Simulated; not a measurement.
# TaN/MgO/TaN: conductance against the thickness of the layer, part 5 of 7

Wanted: T(E), the conductance and its decay constant for TaN/MgO/TaN. Both electrodes are TaN rock salt(111); the barrier is MgO rock salt(111) (O and Mg faces). In the first transport cell, after relaxation, the nearest pair of electrode and barrier is Ta–O at 1.93 Å, along the normal, at the lower face and Ta–Mg at 3.12 Å, at a slant, at the upper one. All share a net of side 3.005 Å, which strains the lower electrode by -3.9 % and the barrier by +0.0 %, against typed lattice constants near PBE's. The first steps treat the bulk electrodes alone.

PBE DFT, plane waves, PAW files (the session's first sound run).

So far, transmission at the Fermi level (a spin, zone mean): step 4 (transmission over a wide range of energy) 0.00127; step 5 (conductance on a fine mesh, atomic planes in the barrier 4, gap between the …) 0.0143; step 6 (conductance, 36 atoms) 9.6e-4. Also channels of the lower lead: step 4 1.70; step 6 1.59.

## Step 7: Conductance on a fine mesh, atomic planes in the barrier 8, gap between the electrodes 13 Å

Level of this step: PBE DFT, plane waves, PAW files; ballistic transmission by layer matching between semi-infinite leads.

System of this step: TaN/MgO/TaN. The cell holds 38 atoms: 16 Ta, 14 N, 4 O and 4 Mg. Its edges and angles: a = 3.005 Å, b = 3.005 Å, c = 64.912 Å, α = 90.0°, β = 90.0°, γ = 120.0°. Regions: left electrode, 15 atoms (8 Ta and 7 N); barrier, 8 atoms (4 O and 4 Mg); right electrode, 15 atoms (8 Ta and 7 N). Vacuum lies along c.

Barrier layers are added or taken out in the middle, and the relaxed faces stay.

input.yaml reads:

```yaml
crystal:
  lattice:
    - [3.005, 0.0, 0.0]
    - [-1.5025, 2.6024063384, 0.0]
    - [0.0, 0.0, 64.9117873019]
  atoms:
    - { symbol: Ta, position: [0.33333333, 0.66666667, 0.1078386575] }
    - { symbol: "N", position: [0.66666667, 0.33333333, 0.1286542414] }
    - { symbol: Ta, position: [0.0, 0.0, 0.1494698253] }
    - { symbol: "N", position: [0.33333333, 0.66666667, 0.1702854092] }
    - { symbol: Ta, position: [0.66666667, 0.33333333, 0.1911009931] }
    - { symbol: "N", position: [0.0, 0.0, 0.2119165769] }
    - { symbol: Ta, position: [0.33333333, 0.66666667, 0.2327321608] }
    - { symbol: "N", position: [0.66666667, 0.33333333, 0.2535477447] }
    - { symbol: Ta, position: [0.0, 0.0, 0.2743633286] }
    - { symbol: "N", position: [0.33333333, 0.66666667, 0.2951789125] }
    - { symbol: Ta, position: [0.66666667, 0.33333333, 0.3159944963] }
    - { symbol: "N", position: [0.0, 0.0, 0.3368100802] }
    - { symbol: Ta, position: [0.33333333, 0.66666667, 0.3576256641] }
    - { symbol: "N", position: [0.66666667, 0.33333333, 0.378441248] }
    - { symbol: Ta, position: [0.0, 0.0, 0.4006867222] }
    - { symbol: O, position: [0.0, 0.0, 0.4304625025] }
    - { symbol: Mg, position: [0.33333333, 0.66666667, 0.4469529561] }
    - { symbol: O, position: [0.66666667, 0.33333333, 0.4666538941] }
    - { symbol: Mg, position: [0.0, 0.0, 0.4848788862] }
    - { symbol: O, position: [0.33333333, 0.66666667, 0.5044624084] }
    - { symbol: Mg, position: [0.66666667, 0.33333333, 0.5226874006] }
    - { symbol: O, position: [0.0, 0.0, 0.5422709227] }
    - { symbol: Mg, position: [0.33333333, 0.66666667, 0.5609625926] }
    - { symbol: Ta, position: [0.66666667, 0.33333333, 0.6009536128] }
    - { symbol: "N", position: [0.0, 0.0, 0.621558752] }
    - { symbol: Ta, position: [0.33333333, 0.66666667, 0.6423743359] }
    - { symbol: "N", position: [0.66666667, 0.33333333, 0.6631899198] }
    - { symbol: Ta, position: [0.0, 0.0, 0.6840055037] }
    - { symbol: "N", position: [0.33333333, 0.66666667, 0.7048210875] }
    - { symbol: Ta, position: [0.66666667, 0.33333333, 0.7256366714] }
    - { symbol: "N", position: [0.0, 0.0, 0.7464522553] }
    - { symbol: Ta, position: [0.33333333, 0.66666667, 0.7672678392] }
    - { symbol: "N", position: [0.66666667, 0.33333333, 0.7880834231] }
    - { symbol: Ta, position: [0.0, 0.0, 0.8088990069] }
    - { symbol: "N", position: [0.33333333, 0.66666667, 0.8297145908] }
    - { symbol: Ta, position: [0.66666667, 0.33333333, 0.8505301747] }
    - { symbol: "N", position: [0.0, 0.0, 0.8713457586] }
    - { symbol: Ta, position: [0.33333333, 0.66666667, 0.8921613425] }
kpoints:
  mp_grid: { grid: [12, 12, 1] }
scf:
  occupations: { method: fermi_dirac, width: 0.1 }
  max_iter: 150
hamiltonian:
  xc: pbe
output:
  transmission:
    kmesh: [36, 36]
    e_range: [-0.26, 0.27]
    de: 0.0375
    leads: [[6, 8], [30, 32]]
```

Command:

```
$ dft run input.yaml --threads 4 --pin off --max-ram 12288MiB --backend cpu --events-out ev --progress --plain --runs-dir out
```

Numbers of over 12 decimals in the logs are rounded to 6 here.

What it wrote:

```text
[...]
Crystal: 38 atoms, lattice volume = 507.625 Å³
Basis set: ecut = 420 eV, 9601 PW (Γ)
Bands: 209, of which v1, the nominal top of the filled ones, is band 171 counted from 1 (170 counted from 0)
Symmetry: 6 space group operations
[...]
k-points: 19 of 144 (time reversal used)
[...]
channels       : 1.592593e0 a spin
[...]
slowest decay  : 0.0168 /Å at (0.2500, 0.2222)
[...]
filled         : 0.5 meV over the level at which it is neutral
    channels       : 1.592593e0 a spin
[...]
slowest decay  : 0.0182 /Å at (0.2500, 0.2222)
  junction   : crystal 0 to crystal 1, 17.65 to 46.94 Å
    transmission   : 5.938222e-5 a spin
[...]
resistance     : 1.2777e1 Ω µm² beyond half of each lead's own
[key lines of the parts left out:]
SCF converged after 12 iterations
Free energy (F): -174287.446384 eV
Fermi energy:    14.721225 eV
```

Wall time 4.7 min (4 threads of Arm Neoverse V1, shared host); peak memory 3.1 GiB.

One spin. Transmission, zone mean against energy, zero at the Fermi level:

```tsv
energy (eV)	transmission, zone mean
-0.260	3.3e-5
-0.223	3.8e-5
-0.185	4.5e-5
-0.147	4.7e-5
-0.110	4.9e-5
-0.072	5.3e-5
-0.035	1.5e-4
0.003	5.9e-5
0.040	8.6e-5
0.077	9.6e-5
0.115	1.2e-4
0.152	1.5e-4
0.190	1.6e-4
0.228	1.5e-4
0.265	1.5e-4
```

G = 7.8e10 S/m² (1/G = 12.8 Ω µm²), 0.070 times the step before of this kind. Apart from band edges and resonances, the largest error estimate is 28 %, from the leads' potential steps. For edges and narrow resonances that could lie between the energies solved the program puts 804 %, while dropping every other energy moves G by 4 %. In the worse lead the potential repeats within 11 meV, which the program lets pass, though it still puts 28 % of error on the junction's conductance through them.

## Step 8: Conductance, atomic planes in the barrier 12, gap between the electrodes 17.91 Å

System of this step: TaN/MgO/TaN. The cell holds 42 atoms: 16 Ta, 14 N, 6 O and 6 Mg. Cell: a = 3.005 Å, b = 3.005 Å, c = 69.820 Å, α = 90.0°, β = 90.0°, γ = 120.0°. Regions: left electrode, 15 atoms (8 Ta and 7 N); barrier, 12 atoms (6 O and 6 Mg); right electrode, 15 atoms (8 Ta and 7 N). Vacuum lies along c.

Barrier layers are added or taken out in the middle, and the relaxed faces stay.

input.yaml reads:

```yaml
crystal:
  lattice:
    - [3.005, 0.0, 0.0]
    - [-1.5025, 2.6024063384, 0.0]
    - [0.0, 0.0, 69.8202237817]
  atoms:
    - { symbol: Ta, position: [0.33333333, 0.66666667, 0.1002574844] }
    - { symbol: "N", position: [0.66666667, 0.33333333, 0.1196097105] }
    - { symbol: Ta, position: [0.0, 0.0, 0.1389619366] }
    - { symbol: "N", position: [0.33333333, 0.66666667, 0.1583141626] }
    - { symbol: Ta, position: [0.66666667, 0.33333333, 0.1776663887] }
    - { symbol: "N", position: [0.0, 0.0, 0.1970186147] }
    - { symbol: Ta, position: [0.33333333, 0.66666667, 0.2163708408] }
    - { symbol: "N", position: [0.66666667, 0.33333333, 0.2357230668] }
    - { symbol: Ta, position: [0.0, 0.0, 0.2550752929] }
    - { symbol: "N", position: [0.33333333, 0.66666667, 0.2744275189] }
    - { symbol: Ta, position: [0.66666667, 0.33333333, 0.293779745] }
    - { symbol: "N", position: [0.0, 0.0, 0.313131971] }
    - { symbol: Ta, position: [0.33333333, 0.66666667, 0.3324841971] }
    - { symbol: "N", position: [0.66666667, 0.33333333, 0.3518364231] }
    - { symbol: Ta, position: [0.0, 0.0, 0.3725180166] }
    - { symbol: O, position: [0.0, 0.0, 0.4002005277] }
    - { symbol: Mg, position: [0.33333333, 0.66666667, 0.4155316848] }
    - { symbol: O, position: [0.66666667, 0.33333333, 0.4338476257] }
    - { symbol: Mg, position: [0.0, 0.0, 0.4507913814] }
    - { symbol: O, position: [0.33333333, 0.66666667, 0.468998161] }
    - { symbol: Mg, position: [0.66666667, 0.33333333, 0.4859419167] }
    - { symbol: O, position: [0.0, 0.0, 0.5041486963] }
    - { symbol: Mg, position: [0.33333333, 0.66666667, 0.521092452] }
    - { symbol: O, position: [0.66666667, 0.33333333, 0.5392992316] }
    - { symbol: Mg, position: [0.0, 0.0, 0.5562429873] }
    - { symbol: O, position: [0.33333333, 0.66666667, 0.5744497669] }
    - { symbol: Mg, position: [0.66666667, 0.33333333, 0.5918273924] }
    - { symbol: Ta, position: [0.0, 0.0, 0.629007001] }
    - { symbol: "N", position: [0.33333333, 0.66666667, 0.6481635769] }
    - { symbol: Ta, position: [0.66666667, 0.33333333, 0.6675158029] }
    - { symbol: "N", position: [0.0, 0.0, 0.686868029] }
    - { symbol: Ta, position: [0.33333333, 0.66666667, 0.706220255] }
    - { symbol: "N", position: [0.66666667, 0.33333333, 0.7255724811] }
    - { symbol: Ta, position: [0.0, 0.0, 0.7449247071] }
    - { symbol: "N", position: [0.33333333, 0.66666667, 0.7642769332] }
    - { symbol: Ta, position: [0.66666667, 0.33333333, 0.7836291592] }
    - { symbol: "N", position: [0.0, 0.0, 0.8029813853] }
    - { symbol: Ta, position: [0.33333333, 0.66666667, 0.8223336113] }
    - { symbol: "N", position: [0.66666667, 0.33333333, 0.8416858374] }
    - { symbol: Ta, position: [0.0, 0.0, 0.8610380634] }
    - { symbol: "N", position: [0.33333333, 0.66666667, 0.8803902895] }
    - { symbol: Ta, position: [0.66666667, 0.33333333, 0.8997425156] }
kpoints:
  mp_grid: { grid: [12, 12, 1] }
scf:
  occupations: { method: fermi_dirac, width: 0.1 }
  max_iter: 150
hamiltonian:
  xc: pbe
output:
  transmission:
    kmesh: [36, 36]
    e_range: [-0.26, 0.27]
    de: 0.0375
    leads: [[6, 8], [34, 36]]
```

What it wrote:

```text
[...]
Crystal: 42 atoms, lattice volume = 546.010 Å³
Basis set: ecut = 420 eV, 10325 PW (Γ)
Bands: 229, of which v1, the nominal top of the filled ones, is band 187 counted from 1 (186 counted from 0)
Symmetry: 6 space group operations
[...]
k-points: 19 of 144 (time reversal used)
[...]
channels       : 1.592593e0 a spin
[...]
slowest decay  : 0.0168 /Å at (0.2500, 0.2222)
[...]
filled         : 0.4 meV over the level at which it is neutral
    channels       : 1.592593e0 a spin
[...]
slowest decay  : 0.0182 /Å at (0.2500, 0.2222)
  junction   : crystal 0 to crystal 1, 17.65 to 51.85 Å
    transmission   : 2.366411e-7 a spin
[...]
resistance     : 3.7624e3 Ω µm² beyond half of each lead's own
[key lines of the parts left out:]
SCF converged after 12 iterations
Free energy (F): -179275.713954 eV
Fermi energy:    14.439466 eV
```

The job ended after 5.2 min (4 threads; peak memory 3.5 GiB; 19 min of CPU time).

One spin. The transmission, zone mean by energy, zero at the Fermi level:

```tsv
energy (eV)	transmission, zone mean
-0.260	1.1e-7
-0.223	1.2e-7
-0.185	1.4e-7
-0.147	1.6e-7
-0.110	1.7e-7
-0.072	1.9e-7
-0.035	4.2e-7
0.003	2.4e-7
0.040	3.2e-7
0.077	4.0e-7
0.115	5.1e-7
0.152	6.2e-7
0.190	6.8e-7
0.228	6.8e-7
0.265	7.0e-7
```

G = 2.7e8 S/m² (1/G = 3762 Ω µm²), 0.0034 times the step before of this kind. Apart from band edges and resonances, the largest error estimate is 48 %, from the leads' potential steps. For edges and narrow resonances that could lie between the energies solved the program puts 1.4e5 %, while dropping every other energy moves G by 2.8 %. In the worse lead the potential repeats within 11 meV, which the program lets pass, though it still puts 48 % of error on the junction's conductance through them.

## Step 9: Conductance on a fine mesh, atomic planes in the barrier 14, gap between the electrodes 20.36 Å

System of this step: TaN/MgO/TaN. The cell holds 44 atoms: 16 Ta, 14 N, 7 O and 7 Mg. Cell: a = 3.005 Å, b = 3.005 Å, c = 72.274 Å, α = 90.0°, β = 90.0°, γ = 120.0°. Regions: left electrode, 15 atoms (8 Ta and 7 N); barrier, 14 atoms (7 O and 7 Mg); right electrode, 15 atoms (8 Ta and 7 N). Vacuum lies along c.

Barrier layers are added or taken out in the middle, and the relaxed faces stay.

input.yaml reads:

```yaml
crystal:
  lattice:
    - [3.005, 0.0, 0.0]
    - [-1.5025, 2.6024063384, 0.0]
    - [0.0, 0.0, 72.2744420216]
  atoms:
    - { symbol: Ta, position: [0.33333333, 0.66666667, 0.096853048] }
    - { symbol: "N", position: [0.66666667, 0.33333333, 0.1155481318] }
    - { symbol: Ta, position: [0.0, 0.0, 0.1342432157] }
    - { symbol: "N", position: [0.33333333, 0.66666667, 0.1529382995] }
    - { symbol: Ta, position: [0.66666667, 0.33333333, 0.1716333834] }
    - { symbol: "N", position: [0.0, 0.0, 0.1903284672] }
    - { symbol: Ta, position: [0.33333333, 0.66666667, 0.209023551] }
    - { symbol: "N", position: [0.66666667, 0.33333333, 0.2277186349] }
    - { symbol: Ta, position: [0.0, 0.0, 0.2464137187] }
    - { symbol: "N", position: [0.33333333, 0.66666667, 0.2651088026] }
    - { symbol: Ta, position: [0.66666667, 0.33333333, 0.2838038864] }
    - { symbol: "N", position: [0.0, 0.0, 0.3024989703] }
    - { symbol: Ta, position: [0.33333333, 0.66666667, 0.3211940541] }
    - { symbol: "N", position: [0.66666667, 0.33333333, 0.339889138] }
    - { symbol: Ta, position: [0.0, 0.0, 0.3598684481] }
    - { symbol: O, position: [0.0, 0.0, 0.386610946] }
    - { symbol: Mg, position: [0.33333333, 0.66666667, 0.401421504] }
    - { symbol: O, position: [0.66666667, 0.33333333, 0.4191154919] }
    - { symbol: Mg, position: [0.0, 0.0, 0.4354838896] }
    - { symbol: O, position: [0.33333333, 0.66666667, 0.4530724228] }
    - { symbol: Mg, position: [0.66666667, 0.33333333, 0.4694408206] }
    - { symbol: O, position: [0.0, 0.0, 0.4870293538] }
    - { symbol: Mg, position: [0.33333333, 0.66666667, 0.5033977516] }
    - { symbol: O, position: [0.66666667, 0.33333333, 0.5209862848] }
    - { symbol: Mg, position: [0.0, 0.0, 0.5373546826] }
    - { symbol: O, position: [0.33333333, 0.66666667, 0.5549432158] }
    - { symbol: Mg, position: [0.66666667, 0.33333333, 0.5713116136] }
    - { symbol: O, position: [0.0, 0.0, 0.5889001468] }
    - { symbol: Mg, position: [0.33333333, 0.66666667, 0.6056876814] }
    - { symbol: Ta, position: [0.66666667, 0.33333333, 0.6416047847] }
    - { symbol: "N", position: [0.0, 0.0, 0.660110862] }
    - { symbol: Ta, position: [0.33333333, 0.66666667, 0.6788059459] }
    - { symbol: "N", position: [0.66666667, 0.33333333, 0.6975010297] }
    - { symbol: Ta, position: [0.0, 0.0, 0.7161961136] }
    - { symbol: "N", position: [0.33333333, 0.66666667, 0.7348911974] }
    - { symbol: Ta, position: [0.66666667, 0.33333333, 0.7535862813] }
    - { symbol: "N", position: [0.0, 0.0, 0.7722813651] }
    - { symbol: Ta, position: [0.33333333, 0.66666667, 0.790976449] }
    - { symbol: "N", position: [0.66666667, 0.33333333, 0.8096715328] }
    - { symbol: Ta, position: [0.0, 0.0, 0.8283666166] }
    - { symbol: "N", position: [0.33333333, 0.66666667, 0.8470617005] }
    - { symbol: Ta, position: [0.66666667, 0.33333333, 0.8657567843] }
    - { symbol: "N", position: [0.0, 0.0, 0.8844518682] }
    - { symbol: Ta, position: [0.33333333, 0.66666667, 0.903146952] }
kpoints:
  mp_grid: { grid: [12, 12, 1] }
scf:
  occupations: { method: fermi_dirac, width: 0.1 }
  max_iter: 150
hamiltonian:
  xc: pbe
output:
  transmission:
    kmesh: [36, 36]
    e_range: [-0.26, 0.27]
    de: 0.0375
    leads: [[6, 8], [36, 38]]
```

What it wrote:

```text
[...]
Crystal: 44 atoms, lattice volume = 565.203 Å³
Basis set: ecut = 420 eV, 10681 PW (Γ)
Bands: 239, of which v1, the nominal top of the filled ones, is band 195 counted from 1 (194 counted from 0)
Symmetry: 6 space group operations
[...]
k-points: 19 of 144 (time reversal used)
[...]
channels       : 1.592593e0 a spin
[...]
slowest decay  : 0.0168 /Å at (0.2500, 0.2222)
[...]
filled         : 0.4 meV over the level at which it is neutral
    channels       : 1.592593e0 a spin
[...]
slowest decay  : 0.0182 /Å at (0.2500, 0.2222)
  junction   : crystal 0 to crystal 1, 17.65 to 54.30 Å
    transmission   : 2.478565e-8 a spin
[...]
resistance     : 3.6633e4 Ω µm² beyond half of each lead's own
[key lines of the parts left out:]
SCF converged after 12 iterations
Free energy (F): -181769.847648 eV
Fermi energy:    14.312902 eV
```

The job ended after 6.1 min (4 threads; peak memory 3.7 GiB; 22 min of CPU time).

One spin. Transmission, zone mean against energy, zero at the Fermi level:

```tsv
energy (eV)	transmission, zone mean
-0.260	1.1e-8
-0.223	1.3e-8
-0.185	1.5e-8
-0.147	1.7e-8
-0.110	1.9e-8
-0.072	2.1e-8
-0.035	3.6e-8
0.003	2.5e-8
0.040	2.9e-8
0.077	3.6e-8
0.115	4.3e-8
0.152	5.0e-8
0.190	5.4e-8
0.228	5.5e-8
0.265	5.8e-8
```

G = 2.7e7 S/m² (1/G = 36633 Ω µm²), 0.10 times the step before of this kind. Apart from band edges and resonances, the largest error estimate is 19 %, from the leads' potential steps. For edges and narrow resonances that could lie between the energies solved the program puts 1.1e6 %, while dropping every other energy moves G by 0.6 %. In the worse lead the potential repeats within 11 meV, which the program lets pass, though it still puts 19 % of error on the junction's conductance through them.

(Part 5 of 7 ends here.)

[Logs are printed without paths, hosts, clocks, repeated set-up lines and the standing remarks that a program may print on its own settings, such as how far it seeks lower states.]

[Hosts, paths, dates, database ids (printed as entryN), source tags and the programs' standing remarks are cut or masked in the printed files.]
